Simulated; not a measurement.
Method: DFT PBE, scalar-relativistic, plane waves, PAW. All cells share a 420 eV cutoff and Γ-centred k meshes spaced at most about 0.3 Å⁻¹ (about 0.25 or finer for metals, 2π included). No spin polarisation.

Each guess is relaxed in cell and atoms at zero pressure, on a coarse mesh first where it starts far from rest and then on a converged one. The steps can't lower the symmetry of the start, but it can rise. Energies are static (0 K, no zero-point motion).

Two unrelaxed guesses for Ta3TiSi8:

A.

```cif
data_structure
_symmetry_space_group_name_H-M 'P1'
_symmetry_Int_Tables_number 1
_cell_length_a 4.9295
_cell_length_b 5.0586
_cell_length_c 7.8808
_cell_angle_alpha 79.505
_cell_angle_beta 81.157
_cell_angle_gamma 75.818
_cell_volume 186.11
loop_
_atom_site_label
_atom_site_type_symbol
_atom_site_symmetry_multiplicity
_atom_site_Wyckoff_symbol
_atom_site_fract_x
_atom_site_fract_y
_atom_site_fract_z
_atom_site_occupancy
Ti1 Ti 1 a 0.75000 0.75000 0.25000 1
Ta1 Ta 1 a 0.87500 0.87500 0.62500 1
Ta2 Ta 1 a 0.37500 0.37500 0.12500 1
Ta3 Ta 1 a 0.25000 0.25000 0.75000 1
Si1 Si 1 a 0.37450 0.70850 0.79150 1
Si2 Si 1 a 0.87450 0.20850 0.29150 1
Si3 Si 1 a 0.87550 0.54150 0.95850 1
Si4 Si 1 a 0.37550 0.04150 0.45850 1
Si5 Si 1 a 0.75050 0.41650 0.58350 1
Si6 Si 1 a 0.25050 0.91650 0.08350 1
Si7 Si 1 a 0.74950 0.08350 0.91650 1
Si8 Si 1 a 0.24950 0.58350 0.41650 1
```

B.

```cif
data_structure
_symmetry_space_group_name_H-M 'Amm2'
_symmetry_Int_Tables_number 38
_cell_length_a 7.3468
_cell_length_b 3.6374
_cell_length_c 13.9289
_cell_angle_alpha 90.000
_cell_angle_beta 90.000
_cell_angle_gamma 90.000
_cell_volume 372.22
loop_
_atom_site_label
_atom_site_type_symbol
_atom_site_symmetry_multiplicity
_atom_site_Wyckoff_symbol
_atom_site_fract_x
_atom_site_fract_y
_atom_site_fract_z
_atom_site_occupancy
Ti1 Ti 2 a 0.00000 0.00000 0.10312 1
Ta1 Ta 4 c 0.25000 0.50000 0.39688 1
Ta2 Ta 2 b 0.50000 0.00000 0.10312 1
Si1 Si 4 c 0.25000 0.50000 0.05825 1
Si2 Si 2 a 0.00000 0.00000 0.44175 1
Si3 Si 2 b 0.50000 0.00000 0.44175 1
Si4 Si 4 c 0.25000 0.00000 0.24969 1
Si5 Si 2 a 0.00000 0.50000 0.25031 1
Si6 Si 2 b 0.50000 0.50000 0.25031 1
```

**Question.** Do they relax into the same structure? If not, which is lower?

**Answer.** No. A ends lower, by 141 meV/atom. A: P1 at 15.5 Å³/atom → P1 at 14.6 Å³/atom; B: Amm2 at 15.5 Å³/atom → Amm2 at 14.9 Å³/atom. Counting Si atoms around Ta and Ti (those within 1.25 times the shortest such distance or 1.15 times the sum of covalent radii, 1.27 where that leaves under three; a plus sign parts nearer from farther groups), the end of A has Ta 10, Ti 10 and the end of B has Ta 8+2, Ti 10. The end of A holds Si–Si bonds in all directions (shortest 2.51 Å); the end of B holds Si–Si nets (shortest 2.41 Å). End of A. Conventional cell: a = 4.834 Å, b = 4.961 Å, c = 7.710 Å, α = 79.0°, β = 80.6°, γ = 76.1°. Around Ti lie 8 Si at 2.58–2.71 Å, 2 Si at 2.90–2.92 Å and 4 Ta at 3.24–3.25 Å; around Ta on its first site lie 10 Si at 2.61–2.93 Å, 1 Ti at 3.24 Å and 3 Ta at 3.24–3.25 Å; Si on its first site is surrounded by 3 Si at 2.53–2.58 Å, 4 Ta at 2.62–2.71 Å, 2 Si at 2.91 Å, 1 Ta at 2.93 Å and 4 Si at 3.25–3.26 Å; 9 more sites not described. End of B. Conventional cell: a = 7.170 Å, b = 3.561 Å, c = 14.041 Å. Ti is surrounded by 8 Si at 2.59–2.66 Å, 2 Si at 2.89 Å, 4 Ta at 3.52–3.59 Å and 2 Ti at 3.56 Å; around Ta on a site of symmetry m lie 8 Si at 2.63–2.71 Å, 2 Si at 2.97 Å, 1 Ti at 3.52 Å and 5 Ta at 3.54–3.59 Å; around Si on a site of symmetry m lie 2 Si at 2.41–2.45 Å, 2 Ti at 2.59 Å, 2 Ta at 2.63 Å and 2 Ta at 2.97 Å; 6 more sites not described.

Ends held by symmetry can be saddle points. Spin–orbit coupling, which can matter for Ta, is left out.
